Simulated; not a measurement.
**Charge transition levels of Te started on a F site in rocksalt NaF**

Supercell of 64 atoms (a = 9.260 Å, b = 9.260 Å, c = 9.260 Å, α = 90.00°, β = 90.00°, γ = 90.00°), the single k point (¼, ¼, ¼) without its symmetry partners, the program with PAW and plane waves, without spin–orbit coupling. Each charge state was relaxed with PBEsol; other functionals are single points on PBEsol atoms unless said otherwise; where several starts ran, each row takes the lowest. The valence top and gap of the host come from its small cell on a dense mesh, with the band extrema sought between the mesh points, lined up by the mean potential. Energies hold the monopole and alignment terms (assumed dielectric constant 5.1) and put the Fermi level at the host's valence top.

PBEsol (host gap 6.20 eV):

| charge | energy less that of q = 0 (eV) | moment (μB) | nearest atoms to the placed atom or the middle of the vacant sites (Å) |
| --- | --- | --- | --- |
| 0 | 0.000 | 1.0 | Na 2.63, Na 2.63, Na 2.63, Na 2.63, Na 2.63, Na 2.63 |
| −1 | 4.104 | 0 (no spin) | Na 2.60, Na 2.60, Na 2.60, Na 2.60, Na 2.60, Na 2.60 |

Q: Where do the PBEsol transition levels lie? A level (q/q′) is [E(q′) − E(q)]/(q − q′).

A: Among the charges computed, from the valence top: (0/−1) at 4.10 eV.

HSE06 (atoms relaxed with HSE06) (host gap 8.50 eV):

```csv
charge,energy less that of q = 0 (eV),moment (μB),nearest atoms to the placed atom or the middle of the vacant sites (Å)
0,0.000,1.0,"Na 2.63, Na 2.63, Na 2.63, Na 2.63, Na 2.63, Na 2.63"
−1,5.688,0 (no spin),"Na 2.60, Na 2.60, Na 2.60, Na 2.60, Na 2.60, Na 2.60"
```

Q: Where do the HSE06 (atoms relaxed with HSE06) transition levels lie? A level (q/q′) is [E(q′) − E(q)]/(q − q′).

A: Among the charges computed, from the valence top: (0/−1) at 5.69 eV.

Semilocal functionals tend to spread a hole or an electron that a hybrid traps.

Cost: 16 timed runs behind this took 0.2 s to 7.5 min of wall time each (median 9.2 s), on 7 to 8 threads of Arm Neoverse V2 (where recorded), plus one NVIDIA GB200 or GB300 GPU for 10 of the runs. Of these: PBEsol single point (6 runs), 0.2 to 20 s each on 7 to 8 threads, plus one NVIDIA GB300 GPU for 2 of the runs; HSE06 single point (4 runs), 4.3 s to 7.5 min each on 7 to 8 threads, plus one NVIDIA GB300 GPU for 2 of the runs. The times give a sense of scale, and aren't a controlled comparison. Some machines were shared with other jobs. The program was a development build.
